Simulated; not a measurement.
The calculation used DFT PBE, scalar-relativistic, plane waves, PAW. Settings: cutoff 420 eV, Γ-centred meshes spaced at most about 0.3 Å⁻¹, and about 0.25 Å⁻¹ or finer for metals (2π included), Gaussian smearing. No spin polarisation.

All energies are static (0 K, no zero-point motion).

Problem. Order these relaxed structures of CdBi3O by energy, lowest first, with the energy over the lowest of them.
A.

```cif
data_structure
_symmetry_space_group_name_H-M 'R-3m:H'
_symmetry_Int_Tables_number 166
_cell_length_a 6.7140
_cell_length_b 6.7140
_cell_length_c 10.0421
_cell_angle_alpha 90.000
_cell_angle_beta 90.000
_cell_angle_gamma 120.000
_cell_volume 392.03
loop_
_atom_site_label
_atom_site_type_symbol
_atom_site_symmetry_multiplicity
_atom_site_Wyckoff_symbol
_atom_site_fract_x
_atom_site_fract_y
_atom_site_fract_z
_atom_site_occupancy
Cd1 Cd 3 a 0.00000 0.00000 0.00000 1
Bi1 Bi 9 e 0.00000 0.50000 0.00000 1
O1 O 3 b 0.33333 0.66667 0.16667 1
```

B.

```cif
data_structure
_symmetry_space_group_name_H-M 'Pm-3m'
_symmetry_Int_Tables_number 221
_cell_length_a 5.0223
_cell_length_b 5.0223
_cell_length_c 5.0223
_cell_angle_alpha 90.000
_cell_angle_beta 90.000
_cell_angle_gamma 90.000
_cell_volume 126.68
loop_
_atom_site_label
_atom_site_type_symbol
_atom_site_symmetry_multiplicity
_atom_site_Wyckoff_symbol
_atom_site_fract_x
_atom_site_fract_y
_atom_site_fract_z
_atom_site_occupancy
Cd1 Cd 1 a 0.00000 0.00000 0.00000 1
Bi1 Bi 3 c 0.00000 0.50000 0.50000 1
O1 O 1 b 0.50000 0.50000 0.50000 1
```

Solution. A (0 meV/atom), B (26 meV/atom). Forms: A R-3m; B antiperovskite type, Pm-3m. Counting Bi or Cd atoms around O (for each partner element, those within 1.25 times its shortest distance or 1.15 times the sum of covalent radii, where it is the nearest in units of that sum or under 1.3; the shortest distance is added where it is long for a bond): A has O 6 from 2.6 Å; B has O 6. Both come from invented guesses. The lowest form computed isn't among them: it has space group P4/mmm (No. 123), 28.1 Å³/atom and lies 33 meV/atom below the best shown.

For metals, differences of a few meV/atom aren't resolved. Spin–orbit coupling, which can matter for Bi, is left out. Cells relaxed within their symmetry can be saddle points. Some types were kept out of the candidates beforehand, so the set may lack a known form.
